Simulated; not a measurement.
# Trial structures of Ga2GeO4

Ga2GeO4 was placed in 8 structures, borrowed from other compounds or built from prototypes, and relaxed with PBEsol and then r2SCAN+rVV10, symmetry kept. Energies are static, from a final single point; gaps are the least over its mesh and special points. Computed values alone, no measurements; non-magnetic cells, some hypothetical.

```json
{"start": "Cu2HgI4 type (No. 121)", "ends in": "I-42m", "volume (Å³/atom)": "14.18", "energy, r2SCAN+rVV10 (meV/atom)": "82", "gap, r2SCAN+rVV10 (eV)": "1.93", "shaken (PBEsol)": "falls 43 meV"}
{"start": "Al2ZnSe4 type (No. 6)", "ends in": "Amm2", "volume (Å³/atom)": "12.86", "energy, r2SCAN+rVV10 (meV/atom)": "0", "gap, r2SCAN+rVV10 (eV)": "0.83", "shaken (PBEsol)": "falls 11 meV"}
{"start": "K2PdCl4 type (No. 123)", "ends in": "P4/mmm", "volume (Å³/atom)": "11.18", "energy, r2SCAN+rVV10 (meV/atom)": "796", "gap, r2SCAN+rVV10 (eV)": "metal", "shaken (PBEsol)": "falls 716 meV"}
{"start": "Bi2PbSe4 type (No. 166)", "ends in": "R-3m", "volume (Å³/atom)": "11.18", "energy, r2SCAN+rVV10 (meV/atom)": "125", "gap, r2SCAN+rVV10 (eV)": "1.98", "shaken (PBEsol)": "falls 57 meV"}
{"start": "K2MgH4 type (No. 139)", "ends in": "I4/mmm", "volume (Å³/atom)": "10.89", "energy, r2SCAN+rVV10 (meV/atom)": "550", "gap, r2SCAN+rVV10 (eV)": "metal", "shaken (PBEsol)": "falls 657 meV"}
{"start": "Li2VF4 type (No. 139)", "ends in": "I4/mmm", "volume (Å³/atom)": "10.82", "energy, r2SCAN+rVV10 (meV/atom)": "442", "gap, r2SCAN+rVV10 (eV)": "metal", "shaken (PBEsol)": "falls 363 meV"}
{"start": "Al2ZnS4 type (No. 82)", "ends in": "I-4", "volume (Å³/atom)": "14.26", "energy, r2SCAN+rVV10 (meV/atom)": "46", "gap, r2SCAN+rVV10 (eV)": "2.44", "shaken (PBEsol)": "falls 41 meV"}
{"start": "Cu2HgI4 type (No. 111)", "ends in": "P-42m", "volume (Å³/atom)": "14.06", "energy, r2SCAN+rVV10 (meV/atom)": "85", "gap, r2SCAN+rVV10 (eV)": "1.71", "shaken (PBEsol)": "falls 34 meV"}
```
Energies count from the lowest cell; the last column tells what a randomly displaced small cell does when relaxed without symmetry, which tests only the distortions that fit it.

Of the symmetric cells the lowest is the one started from Al2ZnSe4 type (No. 6), which ends in Amm2 (No. 38), 46 meV an atom below the next (Al2ZnS4 type (No. 82)). With PBEsol alone and the shaken cells counted, the lowest of the cells computed is the shaken one from K2MgH4 type (No. 139) (Pm), about 180 meV an atom below the lowest symmetric cell, that from Al2ZnSe4 type (No. 6). Other structures, not tried here, could lie lower.

The cells shaken are PBEsol's, whose volumes can differ from those tabled by ten per cent. The falls are PBEsol's, in meV an atom on the shaken cell's own mesh; a cell that falls isn't a minimum, and its place in the table may change once it distorts.

The cells in order of energy (the first three):
- Al2ZnSe4 type (No. 6): Amm2, 12.86 Å³ an atom. Around Ga lie 4 O at 1.81–1.89 Å; around Ge lie 2 O at 1.92 Å; around O lie 2 Ga at 1.89 Å and 1 Ge at 1.92 Å; around O lie 2 Ga at 1.81–1.83 Å.
- Al2ZnS4 type (No. 82): I-4, 14.26 Å³ an atom. Ga has 4 O at 1.85 Å; Ga has 4 O at 1.84 Å; Ge has 4 O at 2.20 Å; O has 2 Ga at 1.84–1.85 Å and 1 Ge at 2.20 Å.
- Cu2HgI4 type (No. 121): I-42m, 14.18 Å³ an atom. Around Ga lie 4 O at 1.86 Å; around Ge lie 4 O at 2.17 Å; around O lie 2 Ga at 1.86 Å and 1 Ge at 2.17 Å.

The lowest symmetric cell:
```yaml
crystal:
  lattice:
    - [4.79878, 0.00000, 1.09876]
    - [0.00000, 3.12239, 0.00000]
    - [1.09260, 0.00000, 6.25845]
  atoms:
    - { symbol: Ga, position: [0.60078, 0.50000, 0.83637] }
    - { symbol: Ga, position: [0.96093, 0.50000, 0.11602] }
    - { symbol: Ge, position: [0.35583, 0.00000, 0.47623] }
    - { symbol: O, position: [0.75426, 0.00000, 0.25505] }
    - { symbol: O, position: [0.97334, 0.50000, 0.82455] }
    - { symbol: O, position: [0.32168, 0.50000, 0.12782] }
    - { symbol: O, position: [0.53318, 0.00000, 0.69731] }
```

Spin-orbit coupling is left out.

Wall time of the runs with 7 atoms in the input: r2SCAN+rVV10 single point (8 runs), 9 to 43 s each; r2SCAN+rVV10 relaxation (8 runs), 21 s to 3.3 min each; PBEsol relaxation (16 runs), 13 s to 7.6 min each. They ran on 4 threads of various Arm Neoverse and Intel Xeon processors. Launch command: `dft run input.yaml --threads 4 --pin off --max-ram 4608MiB --backend cpu --events-out ev --progress --plain --runs-dir out`. The times give a sense of scale, and aren't a controlled comparison. The hosts were shared, so the times are rough. The program was a development build.
